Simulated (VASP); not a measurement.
Write the native input for VASP 6.6.1 that does the following.

```yaml
Task: single point
Functional: r2SCAN
Potentials_or_basis: VASP PAW PBE potentials, release 64 (W_sv)
Cutoff: 520 eV
k_mesh: 6 × 6 × 4
Occupations: gaussian, width 0.1 eV
Spin: no spin polarisation
Dipole_correction: no
Further_INCAR_settings: ALGO = Normal; EDIFF = 1e-07; NBANDS = 36
```

W:

```
CELL_PARAMETERS angstrom
2.65715 -1.75618 0.00000
2.65715 1.75618 0.00000
0.00000 0.00000 7.16388
ATOMIC_POSITIONS crystal
W 0.85000 0.15000 0.11700
W 0.65000 0.35000 0.61700
W 0.15000 0.85000 0.88300
W 0.35000 0.65000 0.38300
```

The cell was built by a generator and needn't be a form met in nature.

The input as run:

POSCAR

```
W
1.0
    2.6571548570     -1.7561760909      0.0000000000
    2.6571548570      1.7561760909      0.0000000000
    0.0000000000      0.0000000000      7.1638799453
W
4
Direct
    0.8500000000      0.1500000000      0.1170000000
    0.6500000000      0.3500000000      0.6170000000
    0.1500000000      0.8500000000      0.8830000000
    0.3500000000      0.6500000000      0.3830000000
```

INCAR.step1

```
SYSTEM = W
PREC = Accurate
ENCUT = 520
ISMEAR = 0
SIGMA = 0.1
LREAL = .FALSE.
LASPH = .TRUE.
NELM = 100
NBANDS = 36
GGA = PE
ALGO = Normal
EDIFF = 1E-4
LWAVE = .TRUE.
LCHARG = .FALSE.
```

INCAR.step2

```
SYSTEM = W
PREC = Accurate
ENCUT = 520
EDIFF = 1E-7
ISMEAR = 0
SIGMA = 0.1
LREAL = .FALSE.
LASPH = .TRUE.
NELM = 100
ALGO = Normal
ISIF = 2
LWAVE = .FALSE.
LCHARG = .FALSE.
METAGGA = R2SCAN
LMIXTAU = .TRUE.
NBANDS = 36
ISTART = 1
```

KPOINTS

```
regular mesh
0
G
  6 6 4
  0 0 0
```

Potentials or basis: VASP PAW PBE potentials, release 64 (W_sv).

The run is started by

```sh
$ cat potpaw_PBE.64/W_sv/POTCAR > POTCAR
$ cp INCAR.step1 INCAR
$ mpirun -np 1 vasp_std > vasp.out
$ cp INCAR.step2 INCAR
$ mpirun -np 1 vasp_std > vasp.out
```

Results of the run:

```
Pressure               : 44.7 GPa
Largest force          : 13.287 eV/Å
Band gap on the k mesh : none (metal or under the smearing width)
```

Caveat: the pressure on the cell as given is tens of GPa; the PAW data sets were made with another functional, which shifts forces and pressure a little.

Run time: 2.1 min on 1 thread of Intel(R) Xeon(R) 6975P-C (Granite Rapids) (shared host), peak memory 0.22 GiB.
